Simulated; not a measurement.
Ag started on an O site next to O started in the widest void in wurtzite ZnO, 97 atoms, charge 0

All numbers come from an electronic-structure code (PAW, plane waves, no spin–orbit coupling) at the single k point (¼, ¼, ¼) without its symmetry partners. The atoms were relaxed with PBEsol in a fixed cell; other functionals are single points on those atoms unless said otherwise. The valence top and gap of the host come from its small cell on a dense mesh, with the band extrema sought between the mesh points, lined up by the mean potential, PBEsol gap 0.70 eV, r²SCAN gap 1.24 eV.

Cell: a = 9.690 Å, b = 11.189 Å, c = 10.429 Å, α = 90.00°, β = 90.00°, γ = 90.00°.

Nearest atoms after relaxation, from the placed atom (for vacancies from the middle of the vacant sites): O at 2.00 Å, O at 2.07 Å, Zn at 2.42 Å, Zn at 2.59 Å, Zn at 2.60 Å, O at 2.67 Å, Zn at 2.72 Å, O at 2.75 Å.

Chemical potentials μ are those of reference phases of the elements at zero temperature by the same functional (the usual solids, diamond for C, grey Sn, and the molecules H2, N2, O2, F2, Cl2, Br2 and S8).

```csv
functional,E(defect) − E(host) − Σ nμ + q·E_VBM (eV),monopole (eV),alignment (eV),formation energy at E_F = VBM (eV),moment (μB),"wall time, shared host"
PBEsol,4.35,0.00,0.00,4.35,0.0,18 s on NVIDIA GB200 (relaxation)
```

Problem. Estimate the formation energy and moment that r²SCAN gives on these atoms.

Solution. 4.86 eV at E_F = VBM, moment 0.1 μB.

r²SCAN one-electron levels near the gap (the ten most localised at most), from the host's valence top:

| level (eV) | spin | filling | atoms sharing it | element of the atom with most weight |
| --- | --- | --- | --- | --- |
| -0.29 | down | 1.00 | 68.8 | spread |
| -0.29 | up | 1.00 | 69.1 | spread |
| -0.27 | down | 1.00 | 70.1 | spread |
| -0.27 | up | 1.00 | 70.2 | spread |
| -0.22 | up | 1.00 | 59.2 | spread |
| -0.21 | down | 1.00 | 59.2 | spread |
| -0.03 | up | 1.00 | 26.3 | Ag |
| -0.03 | down | 1.00 | 27.6 | Ag |
| 0.02 | down | 1.00 | 45.3 | spread |
| 0.02 | up | 1.00 | 48.2 | spread |

All elements are taken at their own reference at once; growth conditions shift these energies, within the limits that competing phases set.

One k point and a cell of this size can leave errors of several tenths of an eV in such numbers.

Replacing an oxygen with silver and adding an oxygen elsewhere leaves the host plus one silver atom, so this complex has the composition of a silver interstitial. The oxygen terms cancel, and its formation energy depends on the silver supply but not directly on the oxygen potential. The Ag–O distances of 2.00 and 2.07 Å are typical of Ag(I), which suggests that silver has bonded to oxygen as a cation rather than staying an anion substitute. The electron count is odd, yet every listed level is full. The remaining electron therefore probably comes from Ag 5s and occupies a delocalised conduction state, shared almost equally between the spins, so the small moment is no sign of a closed shell. The cost of 4.35 eV in PBEsol and 4.86 eV in r²SCAN probably also reflects crowding, since the Zn at 2.42 Å is close for an Ag–Zn contact. Donor behaviour is thus plausible, but without the positive charge state no donor level follows.
